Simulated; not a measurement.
Level of theory: DFT PBE, scalar-relativistic, plane waves, PAW. Settings: cutoff 420 eV, Γ-centred meshes spaced at most about 0.3 Å⁻¹, and about 0.25 Å⁻¹ or finer for metals (2π included), Gaussian smearing. Collinear spin in cells that started with moments and kept them past the coarse steps, no spin elsewhere.

All energies are static (0 K, no zero-point motion). All come from trial cells, and lower structures may exist.

Question: Which of these relaxed structures of Al2Si3N is the lowest in energy?
A.

```
CELL_PARAMETERS angstrom
4.84557 0.00000 0.00000
-2.42279 4.19639 0.00000
0.00000 0.00000 4.61699
ATOMIC_POSITIONS crystal
Al 0.33333 0.66667 0.50000
Al 0.66667 0.33333 0.50000
Si 0.50000 0.00000 0.00000
Si 0.00000 0.50000 0.00000
Si 0.50000 0.50000 0.00000
N 0.00000 0.00000 0.00000
```

B.

```
CELL_PARAMETERS angstrom
4.74936 0.00000 0.00000
-2.37468 4.11306 0.00000
0.00000 0.00000 4.81529
ATOMIC_POSITIONS crystal
Al 0.66667 0.33333 0.00000
Al 0.33333 0.66667 0.00000
Si 0.00000 0.50000 0.50000
Si 0.50000 0.50000 0.50000
Si 0.50000 0.00000 0.50000
N 0.00000 0.00000 0.00000
```

C.

```
CELL_PARAMETERS angstrom
4.47970 0.00000 0.00000
-2.23985 3.87953 0.00000
0.00000 0.00000 5.16713
ATOMIC_POSITIONS crystal
Al 0.33333 0.66667 0.53303
Al 0.66667 0.33333 0.53303
Si 0.33333 0.66667 0.04240
Si 0.66667 0.33333 0.04240
Si 0.00000 0.00000 0.66788
N 0.00000 0.00000 0.00844
```

D.

```
CELL_PARAMETERS angstrom
2.87629 1.66062 3.02773
-2.87629 1.66062 3.02773
0.00000 -3.32125 3.02773
ATOMIC_POSITIONS crystal
Al 0.86749 0.86749 0.86749
Al 0.13251 0.13251 0.13251
Si 0.50000 0.00000 0.50000
Si 0.50000 0.50000 0.00000
Si 0.00000 0.50000 0.50000
N 0.50000 0.50000 0.50000
```

Answer: C. It has space group P6mm (No. 183); the next, D, with space group R-3m (No. 166), lies 76 meV/atom higher. Largest moments: C no spin, D no spin, A no spin, B 0.8 μB. Counting Al or Si atoms around N (for each partner element, those within 1.25 times its shortest distance or 1.15 times the sum of covalent radii, where it is the nearest in units of that sum or under 1.3; the shortest distance is added where it exceeds 1.18 times the sum of covalent radii), the lowest has N 1 and the next has N 6 from 2.2 Å. Even the lowest lies +0.51 eV/atom against the elements.

Another magnetic order may lie lower. Cells relaxed within their symmetry can be saddle points. Some types were kept out of the candidates beforehand, so the set may lack a known form.

Run times: 4 of the runs behind this (PBE cell relaxation; inputs of 6 atoms) took 54 s to 2.4 min of wall time each, on one thread of Arm Neoverse V1. Launch command: `dft run input.yaml --threads 1 --pin off --max-ram 2560MiB --backend cpu --events-out ev --progress --plain --runs-dir out`. The hosts were shared, and the program was a development build.
